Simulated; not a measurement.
A generator proposed this cell of Te₃Pb₄Se.

```
Te Pb Se
1.0
     6.34896    0.00000    0.00000
     0.00000    6.34896    0.00000
     0.00000    0.00000    6.34896
Te Pb Se
3 4 1
Direct
  0.50000 0.50000 0.00000
  0.00000 0.50000 0.50000
  0.50000 0.00000 0.50000
  0.00000 0.00000 0.50000
  0.50000 0.00000 0.00000
  0.00000 0.50000 0.00000
  0.50000 0.50000 0.50000
  0.00000 0.00000 0.00000
```

These are results of an electronic-structure code, DFT PBE, scalar-relativistic, plane waves, PAW, not measurements. Cutoff 420 eV; k points 4×4×4 on the computed 8-atom cell (Γ-centred); Gaussian smearing, width 0.10 eV; no spin polarisation.

Formation energies are uncorrected and refer to the elements' standard structures at the same level.

**Question.** How far from equilibrium is it?

**Answer.** The pressure is 3.0 GPa (it wants to expand), the largest force is 0.00 eV/Å (symmetry fixes the atoms), and the energy is −0.40 eV/atom against the elements. The shortest distance is 3.17 Å.

**Question.** How much does it gain on relaxing, and where does it end?

**Answer.** Relaxing gains under 0.03 eV/atom in 7 ionic steps and ends at −0.425 eV/atom on the finer mesh. The symmetry stays Pm-3m (No. 221). The volume per atom grows by 6.9 %, from 32.0 to 34.2 Å³. The shortest distance goes from 3.17 Å (Pb–Se and Te–Pb) to 3.25 Å (Pb–Se and Te–Pb). Conventional cell: a = 6.492 Å. Around Te lie 6 Pb at 3.25 Å; around Pb on a site of symmetry 4/mmm lie 2 Se at 3.25 Å and 4 Te at 3.25 Å; Se has 6 Pb at 3.25 Å; 1 more site not described.

The last run used a 6×6×6 mesh for its 8-atom cell and Gaussian smearing of 0.01 eV. These runs have no spin–orbit coupling, which can matter for Pb and Te. The reference forms of Se and Te are held partly by dispersion forces, which this level lacks. The relaxation can't lower the symmetry of the start. Symmetry constrained the relaxation, so the result can be a saddle point.

Wall-clock times with 8 atoms in the input, where recorded: PBE single point, 11 s; PBE cell relaxation (2 runs), 67 s to 2.4 min each. They ran on one thread of Arm Neoverse V1. Launch command: `dft run input.yaml --threads 1 --pin off --max-ram 2560MiB --backend cpu --events-out ev --progress --plain --runs-dir out`. Each time covers all that its run computed. The hosts were shared, so the times are rough. The program was a development build.
